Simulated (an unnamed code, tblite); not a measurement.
# TlAgS₂ with GFN2-xTB from a Python script

These are simulated results from tblite 0.8.0, not measurements. The cell was built from a prototype and was relaxed with r2SCAN in plane waves (unnamed code). It may be hypothetical. All runs are without spin polarisation.

Space group P3m1 (No. 156), trigonal; a = 4.193 Å, c = 6.810 Å in the conventional setting, 25.93 Å³ an atom. Ag is surrounded by 4 S at 2.49–2.63 Å; Tl is surrounded by 4 S at 2.49–2.66 Å; S is surrounded by 1 Ag at 2.63 Å and 3 Tl at 2.66 Å; S is surrounded by 1 Tl at 2.49 Å and 3 Ag at 2.49 Å.

tblite solves periodic systems at the zone centre alone, so the script builds a cluster of 3×3×2 conventional cells (72 atoms), which folds in a coarse mesh of k points.

run.py reads:

```python
import json
from ase import Atoms
from ase.build import make_supercell
from ase.units import Bohr, GPa, Hartree
from tblite.interface import Calculator

atoms = Atoms(['Ag', 'Tl', 'S', 'S'],
              cell=[[4.19324902, 0.0, 0.0], [-2.09662451, 3.63146017, 0.0], [0.0, 0.0, 6.81028648]],
              scaled_positions=[[0.333333333, 0.666666667, -0.024089547], [0.666666667, 0.333333333, 0.523469551], [0.333333333, 0.666666667, 0.361445897], [0.666666667, 0.333333333, 0.889174099]],
              pbc=True)
cluster = make_supercell(atoms, [[3, 0, 0], [0, 3, 0], [0, 0, 2]])
calc = Calculator('GFN2-xTB', cluster.numbers, cluster.positions / Bohr, lattice=cluster.cell[:] / Bohr, periodic=cluster.pbc)
calc.set('temperature', 0.02 / Hartree)
calc.set('max-iter', 150)
res = calc.singlepoint()
levels = res.get('orbital-energies') * Hartree
nv = round(res.get('orbital-occupations').sum() / 2)
cells = len(cluster) // len(atoms)
out = {'energy_per_cell': res.get('energy') * Hartree / cells, 'homo': levels[nv - 1], 'lumo': levels[nv],
       'stress': (-res.get('virial') * Hartree / cluster.get_volume() / GPa).tolist(), 'charges': res.get('charges')[:len(atoms)].tolist(), 'electrons': 2 * nv / cells}
json.dump(out, open('results.json', 'w'))
for key, value in out.items():
    print(key, value)
```

Command: `python run.py`.

The log:

```
------------------------------------------------------------
  cycle        total energy    energy error   density error
------------------------------------------------------------
      1     -216.2663715778  -2.1655305E+02   2.7454714E-01
      2     -218.2235496546  -1.9571781E+00   1.1374899E-01
      3     -218.8051990298  -5.8164938E-01   1.0244080E-01
      4     -218.8655713890  -6.0372359E-02   6.9232907E-02
      5     -218.6781388686   1.8743252E-01   4.1016485E-02
      6     -217.3801162010   1.2980227E+00   8.6053003E-02
      7     -218.5156659341  -1.1355497E+00   3.7152950E-02
      8     -218.7109969546  -1.9533102E-01   3.1295997E-02
      9     -218.8102639846  -9.9267030E-02   1.9353316E-02
     10     -218.8651000708  -5.4836086E-02   1.4371492E-02
     11     -218.7657178464   9.9382224E-02   1.7758556E-02
     12     -218.8061563087  -4.0438462E-02   1.4267849E-02
     13     -218.8150939551  -8.9376464E-03   1.3345649E-02
     14     -218.8499170911  -3.4823136E-02   8.8354548E-03
     15     -218.8738653641  -2.3948273E-02   3.7419429E-03
     16     -218.8662939335   7.5714306E-03   5.4496866E-03
     17     -218.8767835852  -1.0489652E-02   1.0506172E-03
     18     -218.8768585578  -7.4972586E-05   8.7216790E-04
     19     -218.8767739211   8.4636691E-05   9.4744391E-04
     20     -218.8768549444  -8.1023355E-05   8.1767549E-04
     21     -218.8754164195   1.4385249E-03   2.1309153E-03
     22     -218.8761318929  -7.1547334E-04   1.5006291E-03
     23     -218.8769706486  -8.3875568E-04   2.3049163E-04
     24     -218.8769747347  -4.0861053E-06   1.0856891E-04
     25     -218.8769728940   1.8406967E-06   1.1091746E-04
     26     -218.8769696259   3.2680263E-06   1.3625949E-04
     27     -218.8769751373  -5.5114081E-06   3.2334682E-05
     28     -218.8769747173   4.2008969E-07   4.1209116E-05
     29     -218.8769746184   9.8893508E-08   4.1492740E-05
     30     -218.8769749805  -3.6211958E-07   2.4214340E-05
     31     -218.8769751340  -1.5355158E-07   1.0321357E-05
------------------------------------------------------------

energy_per_cell -330.88588123433294
homo -9.372774598078044
lumo -9.372773018093943
stress [[4.425648804097866, -3.334736772869265e-05, -2.9930407014214257e-06], [-3.3347367728632176e-05, 4.4256101190267225, 1.715819006702579e-06], [-2.9930407014846677e-06, 1.7158190066783182e-06, 3.0074892969954585]]
charges [0.30439199203782763, 0.22687181379765808, -0.18708114180864158, -0.3441918105511964]
electrons 26.0
```

The cycle table is in hartree for the whole cluster, and the lines after it are in eV (the energy for one cell). The printed stress is in GPa and positive in compression, and the pressure is its mean diagonal.

GFN2-xTB gives no gap at the points read. On the same cell, plane-wave PBE (unnamed code, 12×12×4 k points and the special points) gives no gap (an overlap of 0.31 eV at the points read) and r2SCAN no gap (an overlap of 0.28 eV at the points read); on shared hosts these took about 37 and 92 core-seconds on the 4-atom cell. Spin-orbit coupling, left out in all these runs, can cut or reorder the gap by tenths of an eV, up to about 1 eV with Pb or Bi.

The same script was run on cells scaled at fixed shape and fractional coordinates:

```csv
volume (Å³/atom),energy (meV/atom),"pressure (GPa, positive in compression)",gap (eV)
22.81,152.2,12.19,0.00
24.37,52.9,6.12,0.00
25.93,0.0,3.95,0.00
27.48,-25.4,1.31,0.00
29.04,-28.2,-0.67,0.02
```

The pressure crosses zero near 28.5 Å³/atom, but the curve is too rough for a fit.

xTB was fitted mostly to molecules, and a small cluster samples few k points, so gaps, pressures and kinks along a curve can be far from a solid's.

Spin-orbit coupling is left out; in compounds of Pb, Bi, Tl or Hg it can lower a gap by up to about 1 eV, split its edges or invert the bands.
